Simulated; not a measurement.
YIr2: reading a single point

```yaml
crystal:
  lattice:
    - [0.00000, 3.77443, 3.77443]
    - [3.77443, 0.00000, 3.77443]
    - [3.77443, 3.77443, 0.00000]
  atoms:
    - { symbol: Ir, position: [0.62500, 0.62500, 0.62500] }
    - { symbol: Ir, position: [0.12500, 0.62500, 0.62500] }
    - { symbol: Ir, position: [0.62500, 0.62500, 0.12500] }
    - { symbol: Ir, position: [0.62500, 0.12500, 0.62500] }
    - { symbol: Y, position: [0.00000, 0.00000, 0.00000] }
    - { symbol: Y, position: [0.25000, 0.25000, 0.25000] }
```

Level: PBE, no spin polarisation; 420 eV; 8×8×8 Γ-centred mesh; fermi-dirac occupations (width 0.1 eV); the program, fixed geometry.

Charges: Bader charges in e: Y +1.64, Ir -0.82. In the mean Y gives up most and Ir takes most.
Formation energy: -0.80 eV an atom against the elements' usual phases (free molecules for gases, crystals otherwise, with no correction for O₂ or N₂), so it is bound against them; other compounds may still compete. Relaxing would lower it.
Stress: The pressure is 2.6 GPa (compression positive), so with the atoms held at these fractions the cell would first expand.
At the Fermi level: It is a metal, with about 4.1 states/eV a cell as the mean within 0.25 eV of the Fermi level, mostly Ir d (74 %) and Y d (18 %).

Origin: a known structure type with other elements, at an estimated volume, so it need not be a known compound.

Cost: the run behind this (6 atoms in its input) took 42 s of wall time on one thread (processor not recorded). The program was a development build.
